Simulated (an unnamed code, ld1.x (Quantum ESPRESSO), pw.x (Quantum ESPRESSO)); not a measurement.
**From atom to crystal: TM potential for Pd (Z = 46)**

ld1.x (Quantum ESPRESSO) 7.5 input, shortened:

```
&input
   title='Pd', zed=46., rel=1, dft='PBESOL', iswitch=3,
   config='[Kr] 4d10 5s0'
 /
 &inputp
   pseudotype=2, tm=.true., lloc=0,
   nlcc=.false.
 /
3
4P  2  1   6.00   0.00  1.35  1.35  0.0
4D  3  2  10.00   0.00  1.60  1.60  0.0
5S  1  0   0.00   0.00  2.95  2.95  0.0
 &test
   configts(1)='4p6 4d10 5s0'
 /
```

Atomic tests: cutoffs needed: 70 Ry and 120 Ry (the cutoffs (Ry, on a coarse ladder) from which the occupation-weighted sum of valence levels, in a spherical-Bessel basis at the reference potential, stays within 10 and 1 mRy of its value at 400 Ry); ghost test: no extra level below or beside the all-electron valence levels (p, d, s, f tested) (spherical-Bessel basis up to 400 Ry, 20 bohr box); configuration tests: 2 of 7 tests not solved or not reliable.

Crystal test: sc Pd in pw.x 7.5, no spin, 13³ k-points, Fermi–Dirac smearing 0.01 Ry, cutoffs 145/580 Ry. The reference is all-electron LAPW (unnamed code) with the same functional, mesh and smearing; V0 and B0 come from Birch–Murnaghan fits to the pressures at five volumes. Errors are pseudo minus all-electron; Δ is the rms difference of the E(V) curves that follow from these fits, minima aligned, over ±6 % about the mean V0. Mesh and smearing are coarse, so the numbers serve the comparison and aren't converged zero-temperature values; the lattice is a test structure that the element need not adopt.

All-electron: a0 = 2.567 Å (V0 = 16.91 Å³/atom), B0 = 147.5 GPa.

**Question.** How far does the potential miss the all-electron equation of state?

**Answer.** mean pressure error (GPa): +27.32. The pressure does not cross zero within the volumes sampled, so no fit is given. The largest radius (2.95 bohr) exceeds half the bond length (2.43 bohr), so the spheres overlap, which is one possible source of error among others. This is a poor potential for the solid. Atomic configuration tests: 2 of 7 tests not solved or not reliable.

```csv
V (Å³/atom),P all-electron (GPa),P pseudo (GPa)
16.120,8.08,40.05
16.544,3.47,32.87
16.968,-0.46,26.63
17.392,-3.81,21.20
17.816,-6.66,16.48
```

**Question.** At the middle volume, how do free energy and pressure move when the wave cutoff is lowered (ecutrho kept at four times it)?

**Answer.**

```csv
cutoff (Ry),shift of F (meV/atom),shift of P (GPa)
65,+201.3,-12.41
87,+62.9,-0.25
116,+15.3,-0.97
```

Input at the middle volume:

```
&control
  calculation='scf', prefix='x', pseudo_dir='./', outdir='./tmp', tstress=.true., disk_io='none'
/
&system
  ibrav=0, nat=1, ntyp=1, ecutwfc=145, ecutrho=580, nbnd=16,
  occupations='smearing', smearing='fd', degauss=0.01
/
&electrons
  conv_thr=1e-09, mixing_beta=0.4, electron_maxstep=70
/
ATOMIC_SPECIES
Pd 1.0 Pd.UPF
CELL_PARAMETERS angstrom
  2.56966722 0.00000000 0.00000000
  0.00000000 2.56966722 0.00000000
  0.00000000 0.00000000 2.56966722
ATOMIC_POSITIONS crystal
Pd 0.0000 0.0000 0.0000
K_POINTS automatic
13 13 13 0 0 0
```

```bash
pw.x < Pd.scf.in > Pd.scf.out
```

Lines of the output:

```
Message from routine setup:
     using ibrav=0 with symmetry is DISCOURAGED, use correct ibrav instead
     lattice parameter (alat)  =       4.8560  a.u.
     unit-cell volume          =     114.5057 (a.u.)^3
     number of electrons       =        16.00
     number of Kohn-Sham states=           16
     kinetic-energy cutoff     =     145.0000  Ry
     charge density cutoff     =     580.0000  Ry
     scf convergence threshold =      1.0E-09
     Exchange-correlation= PBESOL
     number of k points=    84  Fermi-Dirac smearing, width (Ry)=  0.0100
     iteration #  1     ecut=   145.00 Ry     beta= 0.40
     total energy              =    -190.45454091 Ry
     estimated scf accuracy    <       0.17795280 Ry
     iteration #  2     ecut=   145.00 Ry     beta= 0.40
     total energy              =    -190.48961908 Ry
     estimated scf accuracy    <       0.00265180 Ry
     iteration #  3     ecut=   145.00 Ry     beta= 0.40
     total energy              =    -190.48959583 Ry
     estimated scf accuracy    <       0.00074035 Ry
     iteration #  4     ecut=   145.00 Ry     beta= 0.40
     total energy              =    -190.48962147 Ry
     estimated scf accuracy    <       0.00000171 Ry
     iteration #  5     ecut=   145.00 Ry     beta= 0.40
     total energy              =    -190.48962172 Ry
     estimated scf accuracy    <       0.00000031 Ry
     iteration #  6     ecut=   145.00 Ry     beta= 0.40
     total energy              =    -190.48962174 Ry
     estimated scf accuracy    <          1.9E-09 Ry
     iteration #  7     ecut=   145.00 Ry     beta= 0.40
     the Fermi energy is    15.9943 ev
!    total energy              =    -190.48962174 Ry
     estimated scf accuracy    <          3.1E-10 Ry
     smearing contrib. (-TS)   =      -0.00422379 Ry
     The total energy is F=E-TS. E is the sum of the following terms:
     one-electron contribution =     -62.29829031 Ry
     hartree contribution      =      42.15014851 Ry
     xc contribution           =     -20.75878635 Ry
     ewald contribution        =    -149.57846980 Ry
     convergence has been achieved in   7 iterations
          total   stress  (Ry/bohr**3)                   (kbar)     P=      266.27
     Message from routine punch:
     Nothing written, as per user request (disk_io='none')
```

The 8 pw.x runs together took about 3.6 min on one core of a shared server CPU.
